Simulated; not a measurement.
A single-point calculation of B4SbAs3 as one 8-atom ordering on the zincblende lattice with the program, at the level HSE06. The geometry is the r2SCAN minimum.

```yaml
crystal:
  lattice:
    - [-2.451849592, 2.451849592, 4.8959680657]
    - [2.451849592, -2.451849592, 4.8959680657]
    - [2.451849592, 2.451849592, -4.8959680657]
  atoms:
    - { symbol: As, position: [0.25, 0.75, 0.5] }
    - { symbol: B, position: [0.8654731103, 0.3940144881, 0.0] }
    - { symbol: As, position: [0.5, 0.5, 0.0] }
    - { symbol: B, position: [0.1345268897, 0.1345268897, 0.5285413778] }
    - { symbol: As, position: [0.75, 0.25, 0.5] }
    - { symbol: B, position: [0.3940144881, 0.8654731103, 0.0] }
    - { symbol: Sb, position: [0.0, 0.0, 0.0] }
    - { symbol: B, position: [0.6059855119, 0.6059855119, 0.4714586222] }
kpoints:
  mp_grid: { grid: [4, 4, 4] }
  band_path:
    path:
      - [0.0, 0.0, 0.0]
      - [0.0, 0.0, 0.5]
      - [0.25, 0.25, 0.25]
      - [0.0, 0.5, 0.0]
      - [0.5, 0.5, -0.5]
      - [0.3126975407, 0.6873024593, -0.3126975407]
      - [-0.3126975407, 0.3126975407, 0.3126975407]
      - [-0.1253950813, 0.1253950813, 0.5]
      - [0.5, 0.5, -0.1253950813]
      - [0.195312, 0.195313, -0.195313]
    npoints: 1
hamiltonian:
  xc: hse06
scf:
  occupations: { method: fixed }
  n_extra_bands: 6
output:
  forces: true
  stress: true
  eigenvalues: true
  write_density: true
  write_potential: true
  elf: true
  volumetric_format: npy
```

Some lines of the output have been replaced by numbered gaps.
```
Pseudopotential: As, paw, valence charge 15, recommended cutoff 420 eV (normal)
Pseudopotential: B, paw, valence charge 3, recommended cutoff 420 eV (normal)
Pseudopotential: Sb, paw, valence charge 15, recommended cutoff 420 eV (normal)
Functional definition: HSE06
Crystal: 8 atoms, lattice volume = 117.730 Å³
Basis set: ecut = 420 eV, 2261 PW (Γ)
Bands: 42, of which v1, the nominal top of the filled ones, is band 36 counted from 1 (35 counted from 0)
[1]
[warm-up without exact exchange]
SCF 1 stopped early in 3 iterations: F = -21675.685656 eV  dr2 = 4.63e-5
[exact exchange on]
Exchange kernel: α = 0.2500, screened, ω = 0.2079 Å⁻¹, Wigner–Seitz truncation, v(0) = 1045.4500 eV·Å³, q-mesh 4×4×4
SCF 2 stopped early in 6 iterations: F = -21684.315984 eV  dr2 = 6.87e-6
hybrid outer 1: dexx = +2.031e-2 eV, tail = 1.63e-4 eV
SCF 3 converged in 6 iterations: F = -21684.316475 eV  dr2 = 2.65e-9
hybrid outer 2: dexx = +1.119e-6 eV, tail = 4.31e-8 eV, Δε = 2.61e-3 eV, ΔF = 2.65e-4 eV/Å
hybrid SCF converged: 2 outer / 12 inner (+3 warm-up)
Free energy (F): -21684.316475 eV
[2]
--- Forces (eV/Å), atoms counted from 1 ---
[3]
--- Stress (GPa, compression-positive) ---
       -1.254788       0.000000       0.000000
        0.000000      -1.254788       0.000000
        0.000000       0.000000      -1.293859
  P = ⅓ Tr σ = -1.2678 GPa (-12.678 kbar)
--- Band table (eV; the first three rows and the last of 13) ---
[4]
```

The rows of the band table are 0: (0, 0, 0) = Γ, 1: (0, 0, 1/4), 2: (0, 0, -1/2) = X, 12: (-1/2, -1/2, -1/2) = M.

**Question.** Fill in the blanks. They hold the Fermi energy and the band table, the forces, the symmetry found.

**Answer.**
```
[1]
Symmetry: 8 space group operations
Space group: I-42m (ITA 121)
[2]
Fermi energy:    10.601992 eV
[3]
  atom   1  As      0.00000      0.00000      0.00000
  atom   2  B     -0.01453      0.01453    -0.00182
  atom   3  As      0.00000      0.00000      0.00000
  atom   4  B     -0.01453    -0.01453      0.00182
  atom   5  As      0.00000      0.00000      0.00000
  atom   6  B       0.01453    -0.01453    -0.00182
  atom   7  Sb      0.00000      0.00000      0.00000
  atom   8  B       0.01453      0.01453      0.00182
[4]
  k-point 0: bands = […, 5.1596, 6.2958, 6.2958, 10.5573, 10.6020, 10.6020, 12.3713, 12.5884, 14.5655, 14.5655, …]
  k-point 1: bands = […, 6.7436, 6.9930, 7.4340, 7.4725, 8.3653, 10.1244, 13.0689, 14.9313, 15.0184, 15.3730, …]
  k-point 2: bands = […, 8.1386, 8.2780, 8.3196, 8.7398, 9.0824, 9.1629, 13.4325, 14.0333, 14.3223, 15.0840, …]
  k-point 12: bands = […, 6.3304, 6.9478, 7.4060, 7.4060, 8.1999, 8.1999, 12.4413, 12.4413, 12.6835, 12.7006, …]
```
The trailing digits, and the zero of the energies, depend on the potentials and thresholds.

The HSE06 gap is indirect, 1.63 eV (Γ to Γ–M (0.39 of the way from Γ)), below the direct gap of 1.77 eV at Γ. Edges are sought over the mesh and the listed points. The mean pressure is -1.3 GPa (compression positive), so HSE06 would shrink the cell's volume. The stress of a hybrid is loosely converged here. The largest force is 0.02 eV/Å.

Run as `dft run input.yaml --threads 4 --pin off --max-ram 6451MiB --backend cpu --events-out ev --progress --plain --runs-dir out`. Wall time 65 s on 4 threads of AMD EPYC 9R45 96-Core Processor (Zen 5) (shared host), load about 0.6 per core; peak host memory 2.3 GiB.

Note: simulated data, non-magnetic, for a generated structure that need not be the stable one.

No spin-orbit coupling is included; it can move band edges with weight on the heavy atoms by tenths of an eV.

The meshes of the hybrids are coarse, so their gaps aren't converged to the digits shown.
